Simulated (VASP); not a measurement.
# InP (F-43m) in VASP: notebook

InP is run at these levels: LDA; tasks: single point.

Program: VASP 6.6.1. These are calculated values, not measurements. Logs are shortened: lines on timing, memory, paths and dates and some standing lists are left out, and cuts for length are marked.

**Experimental background.**

From a printed reference work, data compilation, for a bulk crystal of InP at 1.6 K: band gap 1.4236 eV (direct).

The results are compared with them further down.

## 1. The cell of the first run

It takes space group F-43m (No. 216, cubic). The conventional cell has a = 5.861 Å, b = 5.861 Å, c = 5.861 Å, α = 90.00°, β = 90.00°, γ = 90.00°. Within 3.3 Å of In (site symmetry -43m) lie 4 P at 2.54 Å. P (site symmetry -43m) has 4 In at 2.54 Å within 3.3 Å.

## 2. Single point, LDA

Contents of INCAR:

```
PREC = Accurate
ENCUT = 500
EDIFF = 1E-6
ISMEAR = 0
SIGMA = 0.1
LREAL = F
LASPH = T
NELM = 120
ALGO = Normal
ISIF = 2
LWAVE = F
LCHARG = T
LELF = T
LVHAR = T
NBANDS = 16
GGA_COMPAT = F
```

Contents of KPOINTS:

```
Automatic mesh
0
Gamma
  6 6 6
```

Contents of POSCAR:

```
InP
1.0
    0.0000000000      2.9305000000      2.9305000000
    2.9305000000      0.0000000000      2.9305000000
    2.9305000000      2.9305000000      0.0000000000
In P
1 1
Direct
    0.0000000000      0.0000000000      0.0000000000
    0.2500000000      0.2500000000      0.2500000000
```

Potentials or basis: VASP PAW LDA potentials, release 64 (In_d, P).

Run with:

```bash
cat potpaw_LDA.64/In_d/POTCAR potpaw_LDA.64/P/POTCAR > POTCAR
mpirun -np 1 vasp_std > vasp.out
```

OUTCAR:

```text
PREC = Accurate
   ENCUT = 500
   EDIFF = 1E-6
   ISMEAR = 0
   LREAL = F
   LASPH = T
   NELM = 120
   ISIF = 2

 ion  position               nearest neighbor table
   1  0.000  0.000  0.000-   2 2.54   2 2.54   2 2.54   2 2.54
   2  0.250  0.250  0.250-   1 2.54   1 2.54   1 2.54   1 2.54

  LATTYP: Found a face centered cubic cell.
 ALAT       =     5.8610000000

  Lattice vectors:

 A1 = (   0.0000000000,   2.9305000000,   2.9305000000)
 A2 = (   2.9305000000,   0.0000000000,   2.9305000000)
 A3 = (   2.9305000000,   2.9305000000,   0.0000000000)

Analysis of symmetry for initial positions (statically):
=====================================================================
 Subroutine PRICEL returns:
 Original cell was already a primitive cell.

 Routine SETGRP: Setting up the symmetry group for a
 face centered cubic supercell.

 Subroutine GETGRP returns: Found 24 space group operations
 (whereof 24 operations were pure point group operations)
 out of a pool of 48 trial point group operations.

The static configuration has the point symmetry T_d .

Analysis of symmetry for dynamics (positions and initial velocities):
=====================================================================
 Subroutine PRICEL returns:
 Original cell was already a primitive cell.

 Routine SETGRP: Setting up the symmetry group for a
 face centered cubic supercell.

 Subroutine GETGRP returns: Found 24 space group operations
 (whereof 24 operations were pure point group operations)
 out of a pool of 48 trial point group operations.

The dynamic configuration has the point symmetry T_d .

 Subroutine INISYM returns: Found 24 space group operations
 (whereof 24 operations are pure point group operations),
 and found     1 'primitive' translations

----------------------------------------------------------------------------------------

                                     Primitive cell

  volume of cell :      50.3333

  direct lattice vectors                    reciprocal lattice vectors
     0.000000000  2.930500000  2.930500000    -0.170619348  0.170619348  0.170619348
     2.930500000  0.000000000  2.930500000     0.170619348 -0.170619348  0.170619348
[... 70 lines left out ...]
   ISPIN  =      1    spin polarized calculation?
   LNONCOLLINEAR =      F non collinear calculations
   LSORBIT =      F    spin-orbit coupling
   LASPH  =      T    aspherical Exc in radial PAW
   ENCUT  =  500.0 eV  36.75 Ry    6.06 a.u.   7.56  7.56  7.56*2*pi/ulx,y,z
   NELM   =    120;   NELMIN=  2; NELMDL= -5     # of ELM steps
   EDIFF  = 0.1E-05   stopping-criterion for ELM
   LREAL  =      F    real-space projection
   EDIFFG = 0.1E-04   stopping-criterion for IOM
   NSW    =      0    number of steps for IOM
   IBRION =     -1    ionic relax: 0-MD 1-quasi-New 2-CG
   NFREE  =      0    steps in history (QN), initial steepest desc. (CG)
   ISIF   =      2    stress and relaxation
   ISYM   =      2    0-nonsym 1-usesym 2-fastsym
   POTIM  = 0.5000    time-step for ionic-motion
   TEBEG  =    0.0;   TEEND  =   0.0 temperature during run
   PSTRESS=    0.0 pullay stress
   NELECT =      18.0000    total number of electrons
   NUPDOWN=      -1.0000    fix difference up-down
   EMIN   =  10.00;   EMAX   =-10.00  energy-range for DOS
   EFERMI =   0.00;   METHOD = LEGACY
   ISMEAR =     0;   SIGMA  =   0.10  broadening in eV -4-tet -1-fermi 0-gaus
   EFERMI_NEDOS =   21; number of points for ismear=-14 and -15
   IALGO  =     38    algorithm
   IMIX   =      4    mixing-type and parameters
     AMIX     =   0.40;   BMIX     =  1.00
     AMIX_MAG =   1.60;   BMIX_MAG =  1.00
  volume/ion in A,a.u.               =      25.17       169.83
  Fermi-wavevector in a.u.,A,eV,Ry     =   1.162021  2.195901 18.371846  1.350293
  Thomas-Fermi vector in A             =   2.298587
   LORBIT       =      0    0 simple, 1 ext, 2 COOP (PROOUT), +10 PAW based schemes
   GGA     = CA    functional components
   LHFCALC =     F    Hartree Fock is set to
   AEXX    =    0.0000 exact exchange contribution
   IVDW    =     0    specifies the selected vdW correction
   LEPSILON=     F    determine dielectric tensor
   LRPA    =     F    only Hartree local field effects (RPA)
 non-spin polarized calculation
 Gauss-broadening in eV      SIGMA  =   0.10
  energy-cutoff  :      500.00
  volume of cell :       50.33
 maximum number of plane-waves:      1303
   NGX = 15   NGY = 15   NGZ = 15

 number of electron      18.0000009 magnetization

 Free energy of the ion-electron system (eV)
  ---------------------------------------------------
  ext. energy  EPLUGINS =         0.00000000
  ---------------------------------------------------
  free energy    TOTEN  =        -9.65678648 eV

  energy without entropy =       -9.65678504  energy(sigma->0) =       -9.65678576

 E-fermi :   5.2797     XC(G=0):  -9.6092

 val. band max:        5.0160149903   @ k =   0.0000   0.0000   0.0000
 cond. band min:       5.5232040308   @ k =   0.0000   0.0000   0.0000
 fundamental gap:      0.5071890405
 Fermi energy:         5.2797429045

 k-point     1 :       0.0000    0.0000    0.0000
  band No.  band energies     occupation
      1      -9.1791      2.00000
      2      -9.1791      2.00000
      3      -9.1791      2.00000
      4      -9.0245      2.00000
      5      -9.0245      2.00000
      6      -6.5305      2.00000
[... 281 lines left out ...]
      3      -9.0813      2.00000
      4      -9.0541      2.00000
      5      -9.0024      2.00000
      6      -4.0437      2.00000
[... 8 lines left out ...]
     15      16.2296      0.00000
     16      16.8896      0.00000

------------------------ aborting loop because EDIFF is reached ----------------------------------------

  FORCE on cell =-STRESS in cart. coord.  units (eV):
  Direction    XX          YY          ZZ          XY          YZ          ZX
  --------------------------------------------------------------------------------------
  -------------------------------------------------------------------------------------
  Total       -0.3756369     -0.3756369     -0.3756369      0.0000000      0.0000000      0.0000000
  in kB      -11.9570395    -11.9570395    -11.9570395      0.0000000      0.0000000      0.0000000
  external PRESSURE =     -11.9570395 kB  Pullay stress =       0.0000000 kB

 VOLUME and BASIS-vectors are now :
 -----------------------------------------------------------------------------
  energy-cutoff  :      500.00
  volume of cell :       50.33
      direct lattice vectors                 reciprocal lattice vectors
     0.000000000  2.930500000  2.930500000    -0.170619348  0.170619348  0.170619348
     2.930500000  0.000000000  2.930500000     0.170619348 -0.170619348  0.170619348
     2.930500000  2.930500000  0.000000000     0.170619348  0.170619348 -0.170619348

 POSITION                                       TOTAL-FORCE (eV/Angst)
 -----------------------------------------------------------------------------------
      0.00000      0.00000      0.00000         0.000000      0.000000      0.000000
      1.46525      1.46525      1.46525        -0.000000     -0.000000     -0.000000
 -----------------------------------------------------------------------------------
    total drift:                                0.000000      0.000000     -0.000000

  FREE ENERGIE OF THE ION-ELECTRON SYSTEM (eV)
  ---------------------------------------------------
  free  energy   TOTEN  =        -9.6567864802 eV

  energy  without entropy=       -9.6567850367  energy(sigma->0) =       -9.65678576
```

OSZICAR:

```text
N       E                     dE             d eps       ncg     rms          rms(c)
DAV:   1     0.109260425157E+03    0.10926E+03   -0.84127E+03   520   0.123E+03
DAV:   2    -0.278012458928E+01   -0.11204E+03   -0.10692E+03   584   0.295E+02
DAV:   3    -0.989164798006E+01   -0.71115E+01   -0.70817E+01   656   0.732E+01
DAV:   4    -0.100850732892E+02   -0.19343E+00   -0.19336E+00   648   0.131E+01
DAV:   5    -0.100970288357E+02   -0.11956E-01   -0.11955E-01   776   0.279E+00    0.580E+00
DAV:   6    -0.970479886314E+01    0.39223E+00   -0.58371E-01   816   0.126E+01    0.345E+00
DAV:   7    -0.966220646118E+01    0.42592E-01   -0.13575E-01   712   0.298E+00    0.117E+00
DAV:   8    -0.965693709202E+01    0.52694E-02   -0.12920E-02   664   0.129E+00    0.351E-01
DAV:   9    -0.965675567854E+01    0.18141E-03   -0.10000E-03   704   0.330E-01    0.171E-01
DAV:  10    -0.965678427504E+01   -0.28596E-04   -0.14440E-04   752   0.165E-01    0.969E-02
DAV:  11    -0.965678882253E+01   -0.45475E-05   -0.31748E-05   776   0.877E-02    0.600E-02
DAV:  12    -0.965678647136E+01    0.23512E-05   -0.48436E-06   616   0.158E-02    0.952E-03
DAV:  13    -0.965678648016E+01   -0.87987E-08   -0.49943E-07   328   0.393E-03
   1 F= -.96567865E+01 E0= -.96567858E+01  d E =-.144350E-05
```

It took 14 s on 1 thread of Intel Xeon 8259CL, shared host; peak memory 0.15 GiB.

Results:

- Free energy: -9.6568 eV
- Pressure: -1.2 GPa
- Band gap on the k mesh: 0.51 eV

Levels at points of the mesh, in eV from the valence-band top:
```csv
k point,band 7,band 8,band 9,band 10,band 11,band 12
"(0.00, 0.00, 0.00)",0.00,0.00,0.00,0.51,3.96,3.96
"(0.50, 0.00, 0.00)",-5.83,-0.99,-0.99,1.32,4.70,4.70
"(0.50, 0.50, 0.00)",-5.86,-2.36,-2.36,1.59,2.12,8.99
```

Caveat: semilocal functionals underestimate gaps, and a narrow one can read as zero; spin-orbit coupling is left out, which moves the levels of the heavy elements. A hybrid or GW would open this gap; LDA tends to underestimate it.

## 3. Single point, LDA

This run uses another cell than the first one, of 24.73 Å³/atom.

Contents of INCAR:

```
SYSTEM = InP
PREC     = Accurate       ! precision mode
ENCUT    = 500            ! plane-wave cutoff, eV
EDIFF    = 1E-6           ! SCF threshold, eV
ISMEAR   = 0              ! smearing method
SIGMA    = 0.02           ! smearing width, eV
LREAL    = .FALSE.        ! projectors in reciprocal space
LASPH    = .TRUE.         ! aspherical terms in the spheres
NELM     = 120            ! most SCF steps
ALGO     = Normal         ! electronic algorithm
ISIF     = 2              ! what is computed and relaxed
LWAVE    = .FALSE.        ! write WAVECAR
LCHARG   = .FALSE.        ! write CHGCAR
GGA      = CA             ! functional
NBANDS   = 16             ! bands
GGA_COMPAT= .FALSE.
```

Contents of KPOINTS:

```
Automatic mesh
0
G
  10 10 10
  0 0 0
```

Contents of POSCAR:

```
InP
1.0
    0.0000000000      2.9135471974      2.9135471974
    2.9135471974      0.0000000000      2.9135471974
    2.9135471974      2.9135471974      0.0000000000
In P
1 1
Direct
    0.0000000000      0.0000000000      0.0000000000
    0.2500000000      0.2500000000      0.2500000000
```

Potentials or basis: VASP PAW LDA potentials, release 64 (In_d, P).

Run with:

```bash
cat potpaw_LDA.64/In_d/POTCAR potpaw_LDA.64/P/POTCAR > POTCAR
mpirun -np 1 vasp_std > vasp.out
```

OUTCAR:

```text
SYSTEM = InP
   PREC = Accurate
   ENCUT = 500
   EDIFF = 1E-6
   ISMEAR = 0
   LREAL = .FALSE.
   LASPH = .TRUE.
   NELM = 120
   ISIF = 2
   GGA = CA

 ion  position               nearest neighbor table
   1  0.000  0.000  0.000-   2 2.52   2 2.52   2 2.52   2 2.52
   2  0.250  0.250  0.250-   1 2.52   1 2.52   1 2.52   1 2.52

  LATTYP: Found a face centered cubic cell.
 ALAT       =     5.8270943948

  Lattice vectors:

 A1 = (   0.0000000000,   2.9135471974,   2.9135471974)
 A2 = (   2.9135471974,   0.0000000000,   2.9135471974)
 A3 = (   2.9135471974,   2.9135471974,   0.0000000000)

Analysis of symmetry for initial positions (statically):
=====================================================================
 Subroutine PRICEL returns:
 Original cell was already a primitive cell.

 Routine SETGRP: Setting up the symmetry group for a
 face centered cubic supercell.

 Subroutine GETGRP returns: Found 24 space group operations
 (whereof 24 operations were pure point group operations)
 out of a pool of 48 trial point group operations.

[... 156 lines left out ...]
  ext. energy  EPLUGINS =         0.00000000
  ---------------------------------------------------
  free energy    TOTEN  =        -9.67415710 eV

  energy without entropy =       -9.67415710  energy(sigma->0) =       -9.67415710

 E-fermi :   5.3037     XC(G=0):  -9.6862

 val. band max:        5.2022201664   @ k =   0.0000   0.0000   0.0000
 cond. band min:       5.8075735439   @ k =   0.0000   0.0000   0.0000
 fundamental gap:      0.6053533775
 Fermi energy:         5.3036812381

 k-point     1 :       0.0000    0.0000    0.0000
  band No.  band energies     occupation
      1      -9.0215      2.00000
      2      -9.0215      2.00000
      3      -9.0215      2.00000
      4      -8.8575      2.00000
      5      -8.8575      2.00000
      6      -6.4642      2.00000
[... 433 lines left out ...]
      3      -8.9356      2.00000
      4      -8.8967      2.00000
      5      -8.8288      2.00000
      6      -4.7224      2.00000
[... 8 lines left out ...]
     15      15.8376      0.00000
     16      17.9060      0.00000

 [... further k-points ...]
[... 5 lines left out ...]
  --------------------------------------------------------------------------------------
  -------------------------------------------------------------------------------------
  Total        0.0031408      0.0031408      0.0031408     -0.0000000      0.0000000     -0.0000000
  in kB        0.1017311      0.1017311      0.1017311     -0.0000000      0.0000000     -0.0000000
  external PRESSURE =       0.1017311 kB  Pullay stress =       0.0000000 kB

 VOLUME and BASIS-vectors are now :
 -----------------------------------------------------------------------------
  energy-cutoff  :      500.00
  volume of cell :       49.46
      direct lattice vectors                 reciprocal lattice vectors
     0.000000000  2.913547197  2.913547197    -0.171612116  0.171612116  0.171612116
     2.913547197  0.000000000  2.913547197     0.171612116 -0.171612116  0.171612116
     2.913547197  2.913547197  0.000000000     0.171612116  0.171612116 -0.171612116

 POSITION                                       TOTAL-FORCE (eV/Angst)
 -----------------------------------------------------------------------------------
      0.00000      0.00000      0.00000         0.000000      0.000000      0.000000
      1.45677      1.45677      1.45677        -0.000000     -0.000000     -0.000000
 -----------------------------------------------------------------------------------
    total drift:                               -0.000000     -0.000000     -0.000000

  FREE ENERGIE OF THE ION-ELECTRON SYSTEM (eV)
  ---------------------------------------------------
  free  energy   TOTEN  =        -9.6741570993 eV

  energy  without entropy=       -9.6741570993  energy(sigma->0) =       -9.67415710
```

OSZICAR:

```text
N       E                     dE             d eps       ncg     rms          rms(c)
DAV:   1     0.110285947322E+03    0.11029E+03   -0.83069E+03  1512   0.125E+03
DAV:   2    -0.269966022316E+01   -0.11299E+03   -0.10791E+03  1680   0.294E+02
DAV:   3    -0.991608041798E+01   -0.72164E+01   -0.71876E+01  1992   0.735E+01
DAV:   4    -0.101074996960E+02   -0.19142E+00   -0.19136E+00  1880   0.130E+01
DAV:   5    -0.101175666667E+02   -0.10067E-01   -0.10067E-01  2288   0.255E+00    0.599E+00
DAV:   6    -0.972300943068E+01    0.39456E+00   -0.58507E-01  2408   0.128E+01    0.355E+00
DAV:   7    -0.967957388763E+01    0.43436E-01   -0.14197E-01  2160   0.308E+00    0.119E+00
DAV:   8    -0.967433035637E+01    0.52435E-02   -0.13443E-02  1920   0.133E+00    0.380E-01
DAV:   9    -0.967412899421E+01    0.20136E-03   -0.10140E-03  2064   0.332E-01    0.181E-01
DAV:  10    -0.967415601890E+01   -0.27025E-04   -0.15647E-04  2256   0.179E-01    0.102E-01
DAV:  11    -0.967415942571E+01   -0.34068E-05   -0.35352E-05  2296   0.919E-02    0.623E-02
DAV:  12    -0.967415709017E+01    0.23355E-05   -0.50269E-06  1808   0.158E-02    0.996E-03
DAV:  13    -0.967415709928E+01   -0.91059E-08   -0.49903E-07  1136   0.399E-03
   1 F= -.96741571E+01 E0= -.96741571E+01  d E =-.225206E-15
```

Wall time 38 s (1 thread of Intel Xeon 8259CL, shared host); peak memory 0.17 GiB.

What came out:

```
Free energy            : -9.6742 eV
Pressure               : 0.0 GPa
Band gap on the k mesh : 0.61 eV
```

Caveat: semilocal functionals underestimate gaps, and a narrow one can read as zero; spin-orbit coupling is left out, which moves the levels of the heavy elements.

## 4. Against experiment

Step 3. A measured gap of InP is 1.4236 eV (direct; 1.6 K; a printed reference work, data compilation); the calculated 0.61 eV misses it by -0.82 eV. Spin-orbit coupling on In is left out. The value is that of LDA, without temperature or zero-point motion. Semilocal functionals fall short of measured gaps as a rule.
